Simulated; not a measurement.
Input

```yaml
crystal:
  lattice:
    - [-1.9181181447, 1.9179649585, 1.3264839357]
    - [1.9179649585, -1.9181181447, 1.3264839357]
    - [3.1594710707, 3.1594710707, -1.3267644965]
  atoms:
    - { symbol: Mo, position: [0.9999597933, 4.02067e-05, 0.0] }
    - { symbol: Mo, position: [0.7500402067, 0.2499597933, 0.5] }
hamiltonian:
  xc: pbe
  pseudopotentials:
    kind: paw
    paw:
      Mo: "pseudopotentials/Mo.paw"
basis:
  ecutwfc: 420
  fft_grid_basis: typed
kpoints:
  mp_grid: { grid: [22, 22, 12], shift: [0, 0, 0] }
magnetization:
  spin_polarized: false
scf:
  occupations: { method: fermi_dirac, width: 0.1 }
```

Output

```
Engine: dft, x86_64-unknown-linux-gnu
Pseudopotentials: kind: paw
Pseudopotential: Mo, paw, valence charge 14, recommended cutoff 420 eV (normal) 
Functional definition: PBE
  parameter kappa = 0.804
  parameter beta = 0.06672455060314922
  exchange = pbe_x(kappa = kappa, mu = beta*pi^2/3)
  correlation = pbe_c(beta = beta)
Crystal: 2 atoms, lattice volume = 32.153 Å³
Basis set: ecut = 420 eV, 607 PW (Γ)
Bands: 18, of which v1, the nominal top of the filled ones, is band 14 counted from 1 (13 counted from 0)
Symmetry: 4 space group operations
Space group: C2/c (ITA 15), of the structure as read, at distance tolerance 3.2e-5 Å
k-points: 1531 of 5808
Non-local potential: Mo, projectors of the file, l = 0: 3, l = 1: 2, l = 2: 2, l = 3: 1
PAW form: soft (Blöchl's): semilocal exchange-correlation on the pseudo side does not see the compensation charge
PAW one-centre angular grid: Mo, 590 points (default); XC on 64 Gauss nodes
Initial density: superposition of atomic densities (neutral atoms: chi_scale 0, normalization atom), corrected by the library's trained network
Initial wavefunctions: pseudopotential atomic-orbital guess
Functional: x = pbe(κ = 0.804, μ = 0.2195149727645171), c = pbe(β = 0.06672455060314922)
SCF iter   1: F=—  HF=-9911.608573 eV  |F-HF|=—  |Δ(HF+E_count)|=         —  Δρ=4.56e-3  dr2=2.24e-3  ethr=1.77e-3  ⟨swp⟩=5.1  Hψ=123170  notcnv=0
SCF iter   2: F=—  HF=-9911.608433 eV  |F-HF|=—  |Δ(HF+E_count)|=   1.39e-4  Δρ=2.59e-3  dr2=7.32e-4  ethr=8.01e-6  ⟨swp⟩=1.8  Hψ=48703  notcnv=0
SCF iter   3: F=—  HF=-9911.608512 eV  |F-HF|=—  |Δ(HF+E_count)|=   7.91e-5  Δρ=3.61e-4  dr2=3.22e-5  ethr=2.62e-6  ⟨swp⟩=2.6  Hψ=46488  notcnv=0
SCF iter   4: F=—  HF=-9911.608501 eV  |F-HF|=—  |Δ(HF+E_count)|=   1.11e-5  Δρ=7.71e-5  dr2=6.63e-7  ethr=1.15e-7  ⟨swp⟩=2.0  Hψ=45996  notcnv=0
iter 5 did not close the SCF: its close was put off for the readings that it lacked (scf_convergence_deferred on its scf_iter line)
SCF iter   5: F=-9911.608502 eV  HF=-9911.608502 eV  |F-HF|=2.78e-8  |Δ(HF+E_count)|=   4.37e-7  Δρ=1.56e-5  dr2=5.32e-8  ethr=2.37e-9  ⟨swp⟩=2.4  Hψ=49645  notcnv=0
SCF iter   6: F=-9911.608502 eV  HF=-9911.608502 eV  |F-HF|=3.31e-10  |Δ(HF+E_count)|=   7.84e-9  Δρ=2.03e-6  dr2=6.79e-10  ethr=1.90e-10  ⟨swp⟩=1.0  Hψ=80818  notcnv=0
SCF 1 converged in 6 iterations: F = -9911.608502 eV  dr2 = 6.79e-10
SCF converged after 6 iterations
Free energy (F): -9911.608502 eV
Harris-Foulkes:  -9911.608502 eV  (|F-HF|=3.31e-10)
Internal energy: -9911.559075 eV  (E = F + TS)
E sigma→0 (E₀):  -9911.583788 eV
Entropy (-TS):   -0.049427 eV (-24.713 meV/atom)
Fermi energy:    20.226059 eV
--- Per-component energies (eV) ---
  E_band       = -126.763650
  E_kinetic    = 881.579459
  E_local      = -1625.176568  (includes V_loc(G=0)·N_el)
  E_nonlocal   = 286.115073
  E_hartree    = 538.220634
  E_xc         = -366.659799
  E_vxc        = -457.595243  (∫ρ·V_xc dr)
  E_paw        = -6402.686121  (= ΣΔE_a)
  E_vpaw       = -288.126710  (= ΣTr[D̂ρ^β])
  E_aug_tail   = 0.000092  (compensation charges beyond the density's cutoff)
  E_ewald      = -3222.951847
  E_smearing   = -0.049427  (= −TS)
  E_closure    = 0.000000  (closes the sum)
  Σ components = -9911.608502   (vs F -9911.608502, Δ=0.00e0)
```

Launched by

```sh
dft run input.yaml --threads 1 --pin off --max-ram 3584MiB --backend cpu --events-out ev --progress --plain --runs-dir out
```

On 1 thread of Intel(R) Xeon(R) Platinum 8259CL CPU @ 2.50GHz (Skylake/Cascade Lake) (shared host) this took about 58 s of wall time and 56 s of CPU time.
